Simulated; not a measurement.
The calculation used an electronic-structure code, DFT PBE, scalar-relativistic, plane waves, PAW. All cells share a 420 eV cutoff and Γ-centred k meshes spaced at most about 0.3 Å⁻¹ (about 0.25 or finer for metals, 2π included). No spin polarisation.

All energies are static (0 K, no zero-point motion).

Two forms of RePb2 were relaxed alike.

A.

Space group I4/mmm (No. 139). a = 3.189 Å, b = 3.189 Å, c = 14.903 Å, α = 90.00°, β = 90.00°, γ = 90.00°
| atom | site | symmetry | x | y | z |
| --- | --- | --- | --- | --- | --- |
| Re | 2a | 4/mmm | 0.0000 | 0.0000 | 0.0000 |
| Pb | 4e | 4mm | 0.5000 | 0.5000 | 0.1323 |

B.

Space group Fm-3m (No. 225). a = 6.732 Å, b = 6.732 Å, c = 6.732 Å, α = 90.00°, β = 90.00°, γ = 90.00°
```json
{"atom": "Re", "site": "4a", "symmetry": "m-3m", "x": "0.0000", "y": "0.0000", "z": "0.0000"}
{"atom": "Pb", "site": "8c", "symmetry": "-43m", "x": "0.2500", "y": "0.7500", "z": "0.7500"}
```

Question: Which form is favoured at zero pressure, and by what margin per atom?

Answer: A is lower, by 178 meV/atom. A has space group I4/mmm (No. 139), 25.3 Å³/atom and no gap on its mesh; B has the fluorite type, space group Fm-3m (No. 225), 25.4 Å³/atom and no gap. Counting all near atoms (those within 1.25 times the shortest distance at each site; a plus sign parts nearer from farther groups), A has Re 12, Pb 8 and B has Re 8, Pb 4+6. Even the lower one lies +0.86 eV/atom against the reference forms of the elements (uncorrected), so neither is stable at this level. In A, Re has 8 Pb at 3.00 Å and 4 Re at 3.19 Å; around Pb lie 4 Re at 3.00 Å and 4 Pb at 3.19 Å. In B, Re has 8 Pb at 2.91 Å; Pb is surrounded by 4 Re at 2.91 Å and 6 Pb at 3.37 Å. Both come from invented guesses.

Spin–orbit coupling, which can matter for Pb and Re, is left out. Cells relaxed within their symmetry can be saddle points.
